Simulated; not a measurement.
# CdTe: the cost of one run

Computed with an electronic-structure code (reference: DFT r2SCAN, plane waves, PAW, scalar-relativistic, no spin polarisation, unless a step's input says otherwise).

## Step 1: The structure to begin with

It takes space group Fm-3m (No. 225, cubic). The conventional cell has a = 6.240 Å, b = 6.240 Å, c = 6.240 Å, α = 90.00°, β = 90.00°, γ = 90.00°. Te (site symmetry m-3m) has 6 Cd at 3.12 Å as nearest neighbours. Around Cd (site symmetry m-3m) lie 6 Te at 3.12 Å.

As a file:

```cif
data_structure
_symmetry_space_group_name_H-M 'P 1'
_symmetry_Int_Tables_number 1
_cell_length_a 4.4121
_cell_length_b 4.4121
_cell_length_c 4.4121
_cell_angle_alpha 60.000
_cell_angle_beta 60.000
_cell_angle_gamma 60.000
_cell_volume 60.73
loop_
_atom_site_label
_atom_site_type_symbol
_atom_site_fract_x
_atom_site_fract_y
_atom_site_fract_z
_atom_site_occupancy
Te1 Te 0.50000 0.50000 0.50000 1
Cd1 Cd 0.00000 0.00000 0.00000 1
```

## Step 2: Baseline

The input, input.yaml:

```yaml
crystal:
  lattice:
    - [0.0, 3.119794, 3.119794]
    - [3.119794, 0.0, 3.119794]
    - [3.119794, 3.119794, 0.0]
  atoms:
    - { symbol: Te, position: [0.5, 0.5, 0.5] }
    - { symbol: Cd, position: [0.0, 0.0, 0.0] }
  symmetry: { tolerance: 0.0003 }
kpoints:
  mp_grid: { grid: [5, 5, 5], shift: [0, 0, 0] }
magnetization:
  spin_polarized: false
scf:
  occupations: { method: fermi_dirac }
hamiltonian:
  pseudopotentials: { kind: paw }
  xc: r2scan
basis:
  ecutwfc: 500
output:
  forces: true
  stress: true
  eigenvalues: true
```

Started as:

```
dft run input.yaml --threads 1 --pin off --max-ram 2560MiB --backend cpu --events-out ev --progress --plain --runs-dir out
```

What time and memory should one allow on 1 thread of an x86-64 CPU, shared host?

About 3.5 s, with a peak of 0.64 GiB.
